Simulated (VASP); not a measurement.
Input of a VASP 6.6.1 run:

File INCAR:

```
  ALGO = Normal
  EDIFF = 1E-7
  ENCUT = 520
  GGA = PE
  ISIF = 2
  ISMEAR = 1
  LASPH = True
  LCHARG = True
  LELF = True
  LREAL = False
  LVACPOTAV = True
  LVHAR = True
  LWAVE = False
  NELM = 100
  PREC = Accurate
  SIGMA = 0.1
```

Contents of KPOINTS:

```
k-points
0
Gamma
  14 14 1
```

File POSCAR:

```
TiN                                     
1.0
    2.9981327522      0.0000000000      0.0000000000
    0.0000000000      2.9981327522      0.0000000000
    0.0000000000      0.0000000000     18.2400000000
  Ti              N             
     3     3
Direct
     0.0000000000000000    0.0000000000000000    0.3907352289825066
     0.5000000000000000    0.5000000000000000    0.5000000000000000
     1.0000000000000000    1.0000000000000000    0.6092647710174934
     0.5000000000000000    0.5000000000000000    0.3794059426667198
     1.0000000000000000    1.0000000000000000    0.5000000000000000
     0.5000000000000000    0.5000000000000000    0.6205940573332802
```

Potentials or basis: VASP PAW PBE potentials, release 64 (Ti_sv, N).

Run with:

```sh
$ cat potpaw_PBE.64/Ti_sv/POTCAR potpaw_PBE.64/N/POTCAR > POTCAR
$ mpirun -np 1 vasp_std > vasp.out
```

**Question.** Predict the largest force.

**Answer.** 0.007 eV/Å.

**Question.** Estimate the band gap on the k mesh.

**Answer.** None (metal or under the smearing width).

Forces in eV/Å, atoms in the order of the input:
```
Ti   0.000  0.000  0.007
Ti   0.000  0.000  0.000
Ti   0.000  0.000 -0.007
N    0.000  0.000  0.000
N    0.000  0.000  0.000
N    0.000  0.000  0.000
```

Run time: the VASP run behind this took 2.1 min on one MPI rank of Intel Xeon 6975P-C (Granite Rapids). The host was shared with other jobs, which can slow a run.
